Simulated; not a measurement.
All numbers below come from DFT PBE, scalar-relativistic, plane waves, PAW. All cells share a 420 eV cutoff and Γ-centred k meshes spaced about 0.3 Å⁻¹ or finer (0.25 for metals, 2π included). No spin polarisation.

Temperature and zero-point effects are left out.

Two relaxed structures of Sc2Ga4N:

A.

```
CELL_PARAMETERS angstrom
1.61505 0.93245 13.31348
-1.61505 0.93245 13.31348
0.00000 -1.86489 13.31348
ATOMIC_POSITIONS crystal
Sc 0.63641 0.63641 0.63641
Sc 0.36359 0.36359 0.36359
Ga 0.19292 0.19292 0.19292
Ga 0.80708 0.80708 0.80708
Ga 0.91144 0.91144 0.91144
Ga 0.08855 0.08855 0.08855
N 0.00000 0.00000 0.00000
```

B.

```
CELL_PARAMETERS angstrom
3.22523 0.00000 0.00000
-1.61261 2.79313 0.00000
0.00000 0.00000 13.17434
ATOMIC_POSITIONS crystal
Sc 0.66667 0.33333 0.90807
Sc 0.33333 0.66667 0.09193
Ga 0.00000 0.00000 0.73222
Ga 0.66667 0.33333 0.57841
Ga 0.00000 0.00000 0.26778
Ga 0.33333 0.66667 0.42159
N 0.00000 0.00000 0.00000
```

Question: Which form is favoured at zero pressure, and by what margin per atom?

Answer: B is lower, by 38 meV/atom. A has space group R-3m (No. 166), 17.2 Å³/atom and no gap on its mesh; B has space group P-3m1 (No. 164), 17.0 Å³/atom and no gap. Counting Ga or Sc atoms around N (for each partner element, those within 1.25 times its shortest distance or 1.15 times the sum of covalent radii, where it is the nearest in units of that sum or under 1.3), A and B both have N 6. Both come from trial cells of a structure search, whose lowest cell (P-3m1, 16.9 Å³/atom) lies 34 meV/atom below the lower of the two.

Trial moments fell under 0.15 μB along the way in R-3m and P-3m1; another start might hold them. Cells relaxed within their symmetry can be saddle points. Some structure types and database cells were kept out of the candidates from the start, so a known form may be missing.

Wall times, where recorded: PBE single point (4 runs, 7 atoms), 11 to 24 s each; PBE cell relaxation (3 runs, 7 to 14 atoms), 63 s to 2.9 min each. They ran on one thread of Intel Xeon 6975P-C (Granite Rapids). Launch command: `dft run input.yaml --threads 1 --pin off --max-ram 2560MiB --backend cpu --events-out ev --progress --plain --runs-dir out`. Each time covers all that its run computed. The hosts were shared with other jobs. The program was a development build.
